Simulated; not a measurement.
System: BaO (rock salt type), 2 atoms in the cell.

```
Ba O
1.0
     0.00000    2.79500    2.79500
     2.79500    0.00000    2.79500
     2.79500    2.79500    0.00000
Ba O
1 1
Direct
  0.00000 0.00000 0.00000
  0.50000 0.50000 0.50000
```

Level of theory: development build, r²SCAN, all-electron LAPW, scalar-relativistic with a first-order correction to Dirac's equation for the inner shells Ba 4p, Ba 3d and those below them, point nucleus.

k-mesh 6×6×6 Γ-centred; Fermi–Dirac smearing of 0.02 eV; no spin polarisation; no spin–orbit coupling.

(1) How large is the gap on this mesh, is it direct, and where do the band edges lie (fractions of the reciprocal vectors of this cell)?

(2) List the levels near the gap at (0.000, 0.000, 0.000), (0.000, 0.167, 0.167), (0.000, 0.167, -0.333), (0.000, 0.333, -0.500), (0.000, 0.333, -0.333), (0.000, -0.500, -0.500), in eV from the top of the valence band (v1 is the highest filled band, c1 the lowest empty one).

Results:

(1) 2.45 eV, direct at (0.000, -0.500, -0.500).

(2) 
```tsv
k	v4	v3	v2	v1	c1	c2	c3
(0.000, 0.000, 0.000)	-10.73	-0.40	-0.40	-0.40	4.06	5.19	5.19
(0.000, 0.167, 0.167)	-10.75	-1.20	-0.41	-0.41	4.09	5.07	6.19
(0.000, 0.167, -0.333)	-10.85	-1.58	-1.29	-0.68	5.11	6.34	7.06
(0.000, 0.333, -0.500)	-11.17	-0.59	-0.49	-0.35	3.19	7.00	7.67
(0.000, 0.333, -0.333)	-11.03	-1.18	-0.96	-0.23	4.66	6.06	7.85
(0.000, -0.500, -0.500)	-11.27	-0.19	-0.19	0.00	2.45	6.50	8.92
```

A gap read on the mesh is an upper bound of this method's gap, since the mesh can miss a band edge. Spin–orbit coupling is left out; with heavy elements it can shift the gap and split levels by tenths of an eV. Semilocal functionals give gaps that mostly lie well below measured ones.
